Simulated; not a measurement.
Theory: DFT PBE, scalar-relativistic, plane waves, PAW. Settings: cutoff 420 eV, Γ-centred meshes spaced at most about 0.3 Å⁻¹, and about 0.25 Å⁻¹ or finer for metals (2π included), Gaussian smearing. Spin is collinear in cells that carry moments; the others ran without spin or lost their moments.

Temperature and zero-point effects are left out.

Two relaxed structures of BeZn2S2O:

A. (parallel moments up to 0.4 μB) Space group P6/mmm (No. 191), hexagonal, a = 7.212 Å, c = 8.363 Å. Be has 1 O at 1.45 Å; Zn has 3 S at 2.44 Å and 1 Zn at 2.55 Å; S on a site of symmetry mmm is surrounded by 4 Zn at 2.44 Å; S on a site of symmetry 6/mmm has 2 O at 1.73 Å; around O lie 1 Be at 1.45 Å and 1 S at 1.73 Å.

B. (no moments) Space group P4mm (No. 99), tetragonal, a = 4.009 Å, c = 6.827 Å. Around Be lie 4 S at 2.15 Å and 1 Zn at 2.35 Å; Zn on its first site has 1 O at 1.83 Å and 4 S at 2.50 Å; Zn on its second site is surrounded by 1 Be at 2.35 Å and 4 O at 2.86 Å; around S lie 2 Be at 2.15 Å, 2 Zn at 2.50 Å and 4 S at 2.83 Å; O is surrounded by 1 Zn at 1.83 Å and 4 Zn at 2.86 Å.

Problem. Which would you expect to be lower, and how large is the difference?

Solution. B is lower, by 98 meV/atom. A has space group P6/mmm (No. 191), 31.4 Å³/atom and no gap on its mesh; B has space group P4mm (No. 99), 18.3 Å³/atom and no gap. Counting O or S atoms around Be and Zn (for each partner element, those within 1.25 times its shortest distance or 1.15 times the sum of covalent radii, where it is the nearest in units of that sum or under 1.3; the shortest distance is added where it is long for a bond; a slash parts the counts of unlike sites), A has Be 1, Zn 3 and B has Be 4, Zn 4 from 2.9 Å/1+4. Their magnetic states differ too. Both come from invented guesses. The lowest form computed isn't among them: it has space group P4/mmm (No. 123), 24.4 Å³/atom and lies 202 meV/atom below the best shown.

Weakly bound directions are ill-defined at this level, which has no dispersion term (P6/mmm, P4mm), and this can change margins and order among such cells. Another magnetic order may lie lower. Cells relaxed within their symmetry can be saddle points. Some structure types and database cells were kept out of the candidates from the start, so a known form may be missing.
